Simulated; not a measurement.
All numbers below come from DFT PBE, scalar-relativistic, plane waves, PAW. Settings: cutoff 420 eV, Γ-centred meshes spaced at most about 0.3 Å⁻¹, and about 0.25 Å⁻¹ or finer for metals (2π included), Gaussian smearing. No spin polarisation.

These are static total energies at zero pressure.

Question: Order these relaxed structures of Si2Se by energy, lowest first, with the energy over the lowest of them.
A.

```xyz
3
Lattice="4.0543 0.0000 0.0000 -2.0272 3.5112 0.0000 0.0000 0.0000 4.0374" Properties=species:S:1:pos:R:3 pbc="T T T"
Si    0.0000    2.3408    2.0187
Si    2.0272    1.1704    2.0187
Se    0.0000    0.0000    0.0000
```

B.

```xyz
6
Lattice="5.8686 0.0000 0.0000 0.0000 3.8092 0.0000 -1.6119 0.0000 6.6871" Properties=species:S:1:pos:R:3 pbc="T T T"
Si    3.4732    0.0000    2.3833
Si    4.8595    1.9046    2.7320
Si    3.0518    0.0000    4.6338
Si   -0.2448    1.9046    4.9087
Se    1.9820    1.9046    5.8343
Se   -0.9855    0.0000    6.2564
```

C.

```xyz
6
Lattice="3.4850 -1.8614 0.0000 3.4850 1.8614 0.0000 -2.4921 0.0000 9.5871" Properties=species:S:1:pos:R:3 pbc="T T T"
Si    1.1550    0.0000    4.2541
Si   -0.1519    0.0000    9.2052
Si    3.3229    0.0000    5.3329
Si    4.6298    0.0000    0.3819
Se    5.3909    0.0000    2.6268
Se   -0.9129    0.0000    6.9603
```

Answer: C (0 meV/atom), B (157 meV/atom), A (319 meV/atom). Forms: C C2/m; B Pm; A AlB2 type, P6/mmm. Counting Se atoms around Si (those within 1.25 times the shortest such distance or 1.15 times the sum of covalent radii; a plus sign parts nearer from farther groups; the shortest distance is added where it is long for a bond; a slash parts the counts of unlike sites): C has Si 1/2+1; B has Si 3/7 from 3.8 Å; A has Si 6 from 3.1 Å. C holds Si–Si nets (shortest 2.34 Å); B holds Si–Si chains (shortest 2.29 Å); A holds Si–Si nets (shortest 2.34 Å). Origin: A, invented; B and C, each invented, then shaken at random and relaxed again. Shaken at random and relaxed again, A falls into C, 0.32 eV/atom lower, so it is a saddle point or a shallow minimum. Even the lowest of the cells shown lies +0.05 eV/atom against the elements.

No dispersion correction is applied, so the spacing and binding between layers, chains or molecules are poorly described (Pm), and this can change margins and order among such cells. Cells without such a test can be saddle points. Some candidate types were left out of the draw beforehand, so a known form may be missing.
